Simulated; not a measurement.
Field gradients at the nuclei in FeBiO₃ under strain

The cell is a structure deposited in the COD, relaxed with PBE at fixed cell and then changed (z stretched by 3 %, ions relaxed).

```xyz
5
Lattice="2.7847 1.6078 2.3665 -2.7847 1.6078 2.3665 0.0000 -3.2155 2.3665" Properties=species:S:1:pos:R:3 pbc="T T T"
Fe    0.0000    0.0000    3.5497
Bi    0.0000    0.0000    0.0000
O    -1.3924   -0.8039    2.3665
O     1.3924   -0.8039    2.3665
O     0.0000    1.6078    2.3665
```

Sites (sets of like atoms) are named by element and the number of their first atom in this list.

The numbers come from a DFT calculation (PBE, plane waves and PAW, scalar-relativistic, collinear spin, 420 eV cutoff, Γ-centred 12×12×12 k-points, Fermi–Dirac smearing 0.05 eV). Start moments as typed (μB): 5 on each Fe, none on the rest. The program fits them to the shells of the files, so those used differ somewhat.

Conventions: |V_zz| ≥ |V_yy| ≥ |V_xx|, η = (V_xx − V_yy)/V_zz, C_Q = eQV_zz/h. Directions are in the Cartesian axes of the cell vectors above, for the atom listed; none is given where the gradient is under 0.02 or η is above 0.95.

(1) What field gradients does the calculation give at each kind of site?

Answers

(1) 

```csv
site,first atom,first shell,V_zz (10²¹ V/m²),η,"direction of V_zz (x, y, z)"
Fe,1,6 O at 2.00 Å,-0.23,0.00,0.00 0.00 1.00
Bi,2,12 O at 2.78–2.86 Å,3.65,0.00,0.00 0.00 1.00
O,3,"2 Fe at 2.00 Å, angle 180°; also 4 Bi at 2.78–2.86 Å",4.04,0.28,0.65 0.38 0.66
```

An axis of threefold or higher order runs through Fe and Bi, so V_zz lies along it and η is zero. At O V_zz points along the line of its two bonds (within 5°).

The run finds no gap above 0.1 eV (a metal, or nearly one), so the gradients can move by 10 % or more with the k-mesh. Spin–orbit coupling is left out, which by the program's warning shifts gradients at and beside heavy atoms such as Bi by some per cent, and by up to a factor of two. Semilocal functionals can leave a metal where correlation in the d or f shell opens a gap in the real compound, and that would change the values at and beside Fe. With these PAW files V_zz is typically within 2 to 3 % of all-electron values, but misses above 10 % occur on Fe. At this changed cell the PBE pressure is -12 GPa. Measured BiFeO3 orders antiferromagnetically, but in this run all moments are parallel, as the start or the cell imposes: fields and spin densities carried over to other atoms belong to this order alone, and gaps, moments and gradients can differ too.

The relaxation (1 step) took 48 s of wall time (46 s of CPU time) and 0.96 GiB at its peak, on 1 thread of Intel Xeon 6975P-C (Granite Rapids) (x86_64; 16 cores open to the job, memory cap 3.0 GiB, no GPU), a shared host with a load of 0.5 a core.
